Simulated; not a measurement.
**MoSSe: the cell at several levels of theory**

One table from this session's results is given with a row withheld; the runs are named, their logs left out.

Code: an electronic-structure code. PAW datasets, plane waves, zero pressure. The calculation is spin-unpolarised, and the structure need not be a phase that has been made.

### The cell

In-plane lattice: a = 3.994 Å, b = 3.994 Å, γ = 120.0°; thickness between the outer nuclei 3.25 Å. Mo has 3 Se at 2.82 Å and 3 S at 2.82 Å; S has 3 Mo at 2.82 Å; Se has 3 Mo at 2.82 Å.

As a file:

```cif
data_structure
_symmetry_space_group_name_H-M 'P 1'
_symmetry_Int_Tables_number 1
_cell_length_a 3.9938
_cell_length_b 3.9938
_cell_length_c 18.0000
_cell_angle_alpha 90.000
_cell_angle_beta 90.000
_cell_angle_gamma 120.000
_cell_volume 248.65
loop_
_atom_site_label
_atom_site_type_symbol
_atom_site_fract_x
_atom_site_fract_y
_atom_site_fract_z
_atom_site_occupancy
Mo1 Mo 0.00000 0.00000 0.50000 1
S1 S 0.33333 0.66667 0.59016 1
Se1 Se 0.66667 0.33333 0.40984 1
```
Two periodic directions, a and b.

The first run:

input.yaml reads:

```yaml
crystal:
  lattice:
    - [3.99381887, 0.0, 0.0]
    - [-1.996909435, 3.4587485995, 0.0]
    - [0.0, 0.0, 18.0]
  atoms:
    - { symbol: Mo, position: [0.0, 0.0, 0.5] }
    - { symbol: S, position: [0.3333333333, 0.6666666667, 0.5901578047] }
    - { symbol: Se, position: [0.6666666667, 0.3333333333, 0.4098421953] }
  periodic: [true, true, false]
kpoints:
  mp_grid: { grid: [6, 6, 1] }
hamiltonian:
  xc: pbe
scf:
  occupations: { method: fermi_dirac, width: 0.02 }
relax:
  f_tol: 0.005
  cell: {}
output:
  write_density: true
  write_potential: true
  elf: true
  volumetric_format: npy
```

Command:

```
$ dft run input.yaml --threads 4 --pin off --max-ram 7372MiB --backend cpu --events-out ev --progress --plain --runs-dir out
```

Among the steps run: Relaxing with PBE; r2SCAN: cell and atoms; Relaxing with PBEsol; Relaxation with LDA; Relaxing with HSE06.

One of the session's tables, all rows but one given; the rest of the session is left out.

| level | a (Å) | area (Å²/atom) |
| --- | --- | --- |
| PBE | ? | ? |
| r2SCAN | 3.253 | 3.054 |
| PBEsol | 3.160 | 2.882 |
| LDA | 3.135 | 2.837 |
| HSE06 | 3.185 | 2.928 |

Q: Estimate the row for PBE from the others.

The run gave: a (Å): 3.223; area (Å²/atom): 2.998. In the column «a (Å)» it lies between HSE06 (3.185) and r2SCAN (3.253).

What this shows: The first relaxation changed the area by -34.9 % from the start. The area runs from LDA (least) to r2SCAN (most), a spread of 7.6 %, or 3.7 % in length if all axes shared it alike. LDA's area lies 5.4 % below PBE's. The meshes differ: PBE 6×6×1, r2SCAN 12×12×1, PBEsol 12×12×1, LDA 12×12×1, HSE06 6×6×1.

Caveats from the session: Warnings in the runs' records: slab cell height set, filled band counts differ across k points.

Wall time of the runs with 3 atoms in the input: LDA relaxation, 13 s; PBEsol relaxation, 14 s; PBE relaxation, 20 s; r2SCAN relaxation, 35 s; HSE06 relaxation, 6.5 min. They ran on 4 threads of Arm Neoverse V2. This isn't a like-for-like benchmark. The hosts were shared, so the times are rough. The program was a development build.
